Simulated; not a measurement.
Level of theory: DFT PBE, scalar-relativistic, plane waves, PAW. Cutoff 420 eV, Γ-centred meshes of about 0.25 Å⁻¹ or finer for metals and 0.3 Å⁻¹ for insulators (2π included), Gaussian smearing. No spin polarisation.

Relaxed structures of Mg2Cd3S2, with energies over the first row. Coordination counts Cd or Mg atoms around S (for each partner element, those within 1.25 times its shortest distance or 1.15 times the sum of covalent radii, where it is the nearest in units of that sum or under 1.3; a plus sign parts groups by distance over the sum of covalent radii).

| # | form | sites | V (Å³/atom) | coordination | ΔE (meV/atom) |
| --- | --- | --- | --- | --- | --- |
| 1 | I4/mmm | Mg 4e; Cd 4e, 2a; S 4e | 25.3 | S 5 | 0 |
| 2 | P-3m1 | Mg 2d; Cd 2d, 1a; S 2d | 27.3 | S 4+1 | 39 |
| 3 | R-3m | Mg 6c; Cd 6c, 3b; S 6c | 26.3 | S 4 | 45 |

A further structure, relaxed alike:

```cif
data_structure
_symmetry_space_group_name_H-M 'P3m1'
_symmetry_Int_Tables_number 156
_cell_length_a 3.6490
_cell_length_b 3.6490
_cell_length_c 13.1527
_cell_angle_alpha 90.000
_cell_angle_beta 90.000
_cell_angle_gamma 120.000
_cell_volume 151.67
loop_
_atom_site_label
_atom_site_type_symbol
_atom_site_symmetry_multiplicity
_atom_site_Wyckoff_symbol
_atom_site_fract_x
_atom_site_fract_y
_atom_site_fract_z
_atom_site_occupancy
Mg1 Mg 1 b 0.33333 0.66667 0.11131 1
Mg2 Mg 1 a 0.00000 0.00000 0.34373 1
Cd1 Cd 1 b 0.33333 0.66667 0.86317 1
Cd2 Cd 1 b 0.33333 0.66667 0.52090 1
Cd3 Cd 1 c 0.66667 0.33333 0.69412 1
S1 S 1 c 0.66667 0.33333 0.23665 1
S2 S 1 a 0.00000 0.00000 0.00411 1
```

Problem. Place it among the others.

Solution. It falls between rows 1 and 2, 16 meV/atom above row 1, with space group P3m1 (No. 156) and 21.7 Å³/atom. Counting Cd or Mg atoms around S, this cell has S 6 and row 1 has S 5. Mg on its first site is surrounded by 6 S at 2.53–2.68 Å, 1 Cd at 3.26 Å and 9 Mg at 3.65–3.71 Å; Mg on its second site has 3 S at 2.53 Å, 3 Cd at 3.14 Å and 9 Mg at 3.65–3.71 Å; Cd on its first site has 3 S at 2.81 Å, 3 Cd at 3.06 Å, 1 Mg at 3.26 Å and 6 Cd at 3.65 Å; around S on its first site lie 6 Mg at 2.53–2.68 Å; 3 more sites not described.

The k mesh leaves some 4 meV/atom of noise in the energy of each metallic cell. With atoms moved at random, row 1, row 2 and the further cell came back. Row 3 had no clear such test and can be a saddle point.

Time and hardware: 4 of the runs behind this (PBE cell relaxation; inputs of 7 atoms) took 84 s to 6.1 min of wall time each, on one thread of Intel Xeon 6975P-C (Granite Rapids). Launch command: `dft run input.yaml --threads 1 --pin off --max-ram 2560MiB --backend cpu --events-out ev --progress --plain --runs-dir out`. The hosts were shared with other jobs. The program was a development build.
